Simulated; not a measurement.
input.yaml

```yaml
crystal:
  lattice:
    - [-2.9637071925, 2.5608410445, 1.3017259553]
    - [2.5608410445, -2.9637071925, 1.3017259553]
    - [2.2276058909, 2.2276058909, -2.0395760432]
  atoms:
    - { symbol: Ru, position: [0.9806103508, 0.0193896492, 0.0] }
    - { symbol: Ru, position: [0.7693896492, 0.2306103508, 0.5] }
hamiltonian:
  xc: revpbe
  pseudopotentials:
    kind: paw
    paw:
      Ru: "pseudopotentials/Ru.paw"
basis:
  ecutwfc: 420
  fft_grid_basis: typed
kpoints:
  mp_grid: { grid: [19, 19, 13], shift: [0, 0, 0] }
magnetization:
  spin_polarized: false
scf:
  occupations: { method: fermi_dirac, width: 0.1 }
  lower_state_search: "off"
output:
  stress: true
```

Terminal output

```
Engine: dft, x86_64-unknown-linux-gnu
Pseudopotentials: kind: paw
Pseudopotential: Ru, paw, valence charge 16, recommended cutoff 420 eV (normal) 
Functional definition: revPBE
  parameter kappa = 1.245
  parameter beta = 0.06672455060314922
  exchange = pbe_x(kappa = kappa, mu = beta*pi^2/3)
  correlation = pbe_c(beta = beta)
Crystal: 2 atoms, lattice volume = 27.500 Å³
Basis set: ecut = 420 eV, 541 PW (Γ)
Bands: 20, of which v1, the nominal top of the filled ones, is band 16 counted from 1 (15 counted from 0)
Symmetry: 4 space group operations
Space group: C2/c (ITA 15), of the structure as read, at distance tolerance 3.0e-5 Å
k-points: 1240 of 4693
Non-local potential: Ru, projectors of the file, l = 0: 3, l = 1: 2, l = 2: 2, l = 3: 1
PAW form: soft (Blöchl's): semilocal exchange-correlation on the pseudo side does not see the compensation charge
PAW frozen core: Ru, regenerated for the run's functional, and the local potential with it (the file was generated under x = pbe(κ = 0.804, μ = 0.2195149727645171), c = pbe(β = 0.06672455060314922))
PAW one-centre angular grid: Ru, 590 points (default); XC on 64 Gauss nodes
Initial density: superposition of atomic densities (neutral atoms: chi_scale 0, normalization atom), corrected by the library's trained network
Initial wavefunctions: pseudopotential atomic-orbital guess
Functional: x = revpbe(κ = 1.245, μ = 0.2195149727645171), c = pbe(β = 0.06672455060314922)
SCF iter   1: F=—  HF=-11766.971064 eV  |F-HF|=—  |Δ(HF+E_count)|=         —  Δρ=1.01e-2  dr2=1.07e-2  ethr=1.77e-3  ⟨swp⟩=5.0  Hψ=98986  notcnv=0
SCF iter   2: F=—  HF=-11766.971385 eV  |F-HF|=—  |Δ(HF+E_count)|=   3.21e-4  Δρ=5.68e-3  dr2=3.71e-3  ethr=3.34e-5  ⟨swp⟩=2.3  Hψ=51646  notcnv=0
SCF iter   3: F=—  HF=-11766.971817 eV  |F-HF|=—  |Δ(HF+E_count)|=   4.32e-4  Δρ=7.96e-4  dr2=2.68e-4  ethr=1.16e-5  ⟨swp⟩=2.0  Hψ=34886  notcnv=0
SCF iter   4: F=—  HF=-11766.971762 eV  |F-HF|=—  |Δ(HF+E_count)|=   5.46e-5  Δρ=3.26e-4  dr2=5.05e-5  ethr=8.39e-7  ⟨swp⟩=2.4  Hψ=43046  notcnv=0
SCF iter   5: F=—  HF=-11766.971753 eV  |F-HF|=—  |Δ(HF+E_count)|=   9.33e-6  Δρ=1.32e-4  dr2=5.92e-6  ethr=1.58e-7  ⟨swp⟩=2.0  Hψ=33907  notcnv=0
SCF iter   6: F=—  HF=-11766.971752 eV  |F-HF|=—  |Δ(HF+E_count)|=   8.50e-7  Δρ=3.62e-5  dr2=5.61e-7  ethr=1.85e-8  ⟨swp⟩=2.0  Hψ=36365  notcnv=0
SCF iter   7: F=-11766.971752 eV  HF=-11766.971752 eV  |F-HF|=1.24e-8  |Δ(HF+E_count)|=   1.09e-7  Δρ=7.48e-6  dr2=1.75e-8  ethr=3.13e-10  ⟨swp⟩=4.9  Hψ=94822  notcnv=0
SCF 1 converged in 7 iterations: F = -11766.971752 eV  dr2 = 1.75e-8
SCF converged after 7 iterations
Free energy (F): -11766.971752 eV
Harris-Foulkes:  -11766.971752 eV  (|F-HF|=1.24e-8)
Internal energy: -11766.924617 eV  (E = F + TS)
E sigma→0 (E₀):  -11766.948184 eV
Entropy (-TS):   -0.047135 eV (-23.567 meV/atom)
Fermi energy:    23.248718 eV
--- Per-component energies (eV) ---
  E_band       = -117.062386
  E_kinetic    = 1034.380674
  E_local      = -2695.915593  (includes V_loc(G=0)·N_el)
  E_nonlocal   = 686.368388
  E_hartree    = 891.075982
  E_xc         = -382.832853
  E_vxc        = -480.421231  (∫ρ·V_xc dr)
  E_paw        = -6932.487932  (= ΣΔE_a)
  E_vpaw       = -443.622888  (= ΣTr[D̂ρ^β])
  E_aug_tail   = -0.000337  (compensation charges beyond the density's cutoff)
  E_ewald      = -4367.368770
  E_core_change = -0.144175  (= ΣΔE_core)
  E_smearing   = -0.047135  (= −TS)
  E_closure    = 0.000000  (closes the sum)
  Σ components = -11766.971752   (vs F -11766.971752, Δ=0.00e0)
--- Stress (GPa, compression-positive) ---
       28.229048      -0.042028       0.731387
       -0.042028      28.229048       0.731387
        0.731387       0.731387      23.890700
  P = ⅓ Tr σ = 26.7829 GPa (267.829 kbar)
```

Run time: the revPBE equation of state behind this (2 atoms in its input) needed 12 s on 2 threads of Intel Xeon 6975P-C (Granite Rapids). The host was shared, so the time is rough. The program was a development build.
